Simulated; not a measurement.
Level of theory: DFT PBE, scalar-relativistic, plane waves, PAW. Settings: cutoff 420 eV, Γ-centred meshes spaced at most about 0.3 Å⁻¹, and about 0.25 Å⁻¹ or finer for metals (2π included), Gaussian smearing. No spin polarisation.

All energies are static (0 K, no zero-point motion).

Two relaxed structures of CuW4:

A. Space group Cmme (No. 67), orthorhombic, a = 3.195 Å, b = 4.428 Å, c = 21.847 Å. Cu has 2 Cu at 2.48 Å, 2 W at 2.62 Å, 4 Cu at 2.73 Å, 2 Cu at 2.92 Å, 2 W at 3.03 Å and 2 Cu at 3.19 Å; W on its first site has 8 W at 2.73–2.78 Å and 6 W at 3.16–3.19 Å; around W on its second site lie 8 W at 2.73–2.77 Å and 6 W at 3.16–3.19 Å; around W on its third site lie 8 W at 2.73–2.77 Å and 6 W at 3.15–3.19 Å; W on its fourth site is surrounded by 2 Cu at 2.62 Å, 6 W at 2.73–2.75 Å, 2 Cu at 3.03 Å and 4 W at 3.15–3.19 Å.

B. Space group I4/mmm (No. 139), tetragonal, a = 3.232 Å, c = 14.744 Å. Cu has 8 W at 2.68 Å, 2 W at 2.86 Å and 4 Cu at 3.23 Å; W on its first site has 8 W at 2.71–2.82 Å, 1 Cu at 2.86 Å and 5 W at 3.10–3.23 Å; W on its second site is surrounded by 4 Cu at 2.68 Å, 5 W at 2.71–2.82 Å and 5 W at 3.10–3.23 Å.

Question: Which is lower in energy, and by how much?

Answer: A is lower, by 160 meV/atom. A has Cu and W ordered on bcc sites, space group Cmme (No. 67), 15.5 Å³/atom and no gap on its mesh; B has space group I4/mmm (No. 139), 15.4 Å³/atom and no gap. Counting all near atoms (those within 1.25 times the shortest distance at each site; a plus sign parts nearer from farther groups; a slash parts the counts of unlike sites), A has Cu 12, W 8+6 and B has Cu 10+4, W 14/9+5. Even the lower one lies +0.10 eV/atom against the reference forms of the elements (uncorrected), so neither is stable at this level. Both come from invented guesses.

Spin–orbit coupling, which can matter for W, is left out. Cells relaxed within their symmetry can be saddle points.
